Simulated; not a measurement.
## GaPSe4: relaxation

The input file (plane waves):

```yaml
crystal:
  lattice:
    - [0.0, 5.745901, 0.0]
    - [6.128962, 0.0, 0.0]
    - [3.064481, 2.872951, -4.946948]
  atoms:
    - { symbol: Se, position: [0.405, 0.315, 0.77] }
    - { symbol: Se, position: [0.825, 0.915, 0.77] }
    - { symbol: Se, position: [0.595, 0.085, 0.23] }
    - { symbol: Se, position: [0.175, 0.685, 0.23] }
    - { symbol: Ga, position: [0.5, 0.0, 0.0] }
    - { symbol: P, position: [0.0, 0.0, 0.0] }
  symmetry: { tolerance: 0.0003 }
kpoints:
  mp_grid: { grid: [4, 4, 4], shift: [0, 0, 0] }
magnetization:
  spin_polarized: false
scf:
  occupations: { method: cold, width: 0.1335 }
  lower_state_search: "off"
hamiltonian:
  pseudopotentials: { kind: paw }
  xc: r2scan
basis:
  ecutwfc: 500
  fft_grid_basis: typed
relax:
  max_steps: 40
  f_tol: 0.03
output:
  forces: true
  stress: true
  eigenvalues: true
  bader: true
  populations: true
  elf: true
  write_potential: true
  volumetric_format: npy
  dos:
    e_range: [-12, 8]
    de: 0.05
    projected: { site_lists: { Ga: [Ga], P: [P], Se: [Se] } }
checkpoint:
  read: saved_state
```

Run with:

```bash
dft run input.yaml --threads 2 --pin off --max-ram 2560MiB --backend cpu --events-out ev --progress --plain --runs-dir out
```

Origin of the cell: a known structure type with other elements, at an estimated volume, so it need not be a known compound.

The saved state is a converged single point of the same cell.

Steps:

| step | ΔF (meV/atom) | max force component (eV/Å) | SCF iterations | step was |
| --- | --- | --- | --- | --- |
| 1 | 0.0 | 5.512 | 8 | accepted |
| 2 | -589.3 | 2.327 | 6 | accepted |
| 3 | -738.8 | 0.426 | 6 | accepted |
| 4 | -745.8 | 0.133 | 5 | accepted |
| 5 | -746.8 | 0.012 | 5 | accepted |
| 6 | -746.8 | 0.012 | 3 | accepted |

Step 1, with forces in eV/Å:

```xyz
6
Lattice="0.000 5.746 0.000 6.129 0.000 0.000 3.064 2.873 -4.947" Properties=species:S:1:pos:R:3:forces:R:3 pbc="T T T" step=1
Se    4.290    4.539   -3.809    3.325   -5.512    3.084
Se    7.968    6.953   -3.809   -3.325    5.512    3.084
Se    1.226    4.080   -1.138    3.325    5.512   -3.084
Se    4.903    1.666   -1.138   -3.325   -5.512   -3.084
Ga    0.000    2.873    0.000    0.000    0.000    0.000
P     0.000    0.000    0.000    0.000    0.000    0.000
```

Step 2, with forces in eV/Å:

```xyz
6
Lattice="0.000 5.746 0.000 6.129 0.000 0.000 3.064 2.873 -4.947" Properties=species:S:1:pos:R:3:forces:R:3 pbc="T T T" step=2
Se    4.370    4.373   -3.735    0.405   -2.327    0.463
Se    7.888    7.118   -3.735   -0.405    2.327    0.463
Se    1.306    4.245   -1.212    0.405    2.327   -0.463
Se    4.823    1.500   -1.212   -0.405   -2.327   -0.463
Ga    0.000    2.873    0.000    0.000    0.000    0.000
P     0.000    0.000    0.000    0.000    0.000    0.000
```

Step 3, with forces in eV/Å:

```xyz
6
Lattice="0.000 5.746 0.000 6.129 0.000 0.000 3.064 2.873 -4.947" Properties=species:S:1:pos:R:3:forces:R:3 pbc="T T T" step=3
Se    4.326    4.190   -3.723    0.424   -0.141    0.426
Se    7.931    7.302   -3.723   -0.424    0.141    0.426
Se    1.262    4.429   -1.224    0.424    0.141   -0.426
Se    4.867    1.317   -1.224   -0.424   -0.141   -0.426
Ga    0.000    2.873    0.000    0.000    0.000    0.000
P     0.000    0.000    0.000    0.000    0.000    0.000
```

Step 4, with forces in eV/Å:

```xyz
6
Lattice="0.000 5.746 0.000 6.129 0.000 0.000 3.064 2.873 -4.947" Properties=species:S:1:pos:R:3:forces:R:3 pbc="T T T" step=4
Se    4.364    4.161   -3.694   -0.108    0.133   -0.072
Se    7.894    7.331   -3.694    0.108   -0.133   -0.072
Se    1.299    4.458   -1.253   -0.108   -0.133    0.072
Se    4.830    1.288   -1.253    0.108    0.133    0.072
Ga    0.000    2.873    0.000    0.000    0.000    0.000
P     0.000    0.000    0.000    0.000    0.000    0.000
```

Step 6, with forces in eV/Å:

```xyz
6
Lattice="0.000 5.746 0.000 6.129 0.000 0.000 3.064 2.873 -4.947" Properties=species:S:1:pos:R:3:forces:R:3 pbc="T T T" step=6
Se    4.353    4.173   -3.698   -0.004    0.006    0.012
Se    7.905    7.318   -3.698    0.004   -0.006    0.012
Se    1.289    4.445   -1.249   -0.004   -0.006   -0.012
Se    4.840    1.301   -1.249    0.004    0.006   -0.012
Ga    0.000    2.873    0.000    0.000    0.000    0.000
P     0.000    0.000    0.000    0.000    0.000    0.000
```

```yaml
Free_energy_lowered_by: 746.8 meV/atom
Final_pressure: 1.58 GPa
Relaxation_steps_listed: 6
Gap_on_the_mesh: 1.54 eV
```

Caveats: the SCF threshold is looser than advised for a stress; the given cell is far from equilibrium, with atoms too close or a volume far off; the relaxation held the start's symmetry, so the end may be a saddle point.

The run took 2.7 min on 2 threads of Arm Neoverse V1 (shared host), peak memory 0.93 GiB, from a saved density.
